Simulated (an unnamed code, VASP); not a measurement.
# One calculation of BeSe, two programs

```
Be Se
1.0
    -0.01960    2.54854    2.54854
     2.54854   -0.01960    2.54854
     2.54854    2.54854   -0.01960
Be Se
1 1
Cartesian
  -0.0025 -0.0025 -0.0025
  1.2719 1.2719 1.2719
```

Change from the starting cell: strained cell.

Alike in both runs: functional PBEsol; k mesh 9 × 9 × 9; occupations gaussian, width 0.02 eV; no spin polarisation.

The unnamed code relaxed the structure, and its values are those at the end. VASP's run is a single point on that final structure, the one shown.

|  | VASP | unnamed code |
| --- | --- | --- |
| version | VASP 6.6.1 | unnamed code |
| potentials or method | VASP PAW PBE potentials, release 64 (Be, Se) | scalar-relativistic, plane waves, PAW |
| plane-wave cutoff (eV) | 520 | 420 |
| valence electrons in the cell | 8 | 18 |

The unnamed code gave:

```
gap on the k mesh at the Fermi level (eV) : 2.47
least direct gap on the mesh (eV)         : 4.26
pressure (GPa)                            : 0.6
```

Task: Estimate VASP's values.

Result: gap on the k mesh at the Fermi level (eV): 2.45; least direct gap on the mesh (eV): 4.26; pressure (GPa): 0.9.

The two sets of potentials don't hold the same shells in valence. The unnamed code warned: «pseudo_functional_mismatch».

Caveats: the PAW data sets were made with another functional, which shifts forces and pressure a little (VASP); an odd mesh through Γ misses points on the zone boundary, where band edges often lie.

Time and hardware:

|  | unnamed code | VASP |
| --- | --- | --- |
| wall time | 2.3 s | not given |
| run on | 4 threads | 1 core |
| processor | AMD EPYC 7R43 (Zen 3) | Intel Xeon Platinum 8488C (Sapphire Rapids) |
| launch command | `dft run input.yaml --threads 4 --pin off --max-ram 10240MiB --backend cpu --events-out ev --progress --plain --runs-dir out` | `mpirun -np 1 vasp_std > vasp.out` |

Each run was timed once on a host shared with other jobs, which can slow it. The unnamed code's time covers its whole relaxation, of 2 steps. The unnamed code was a development build.
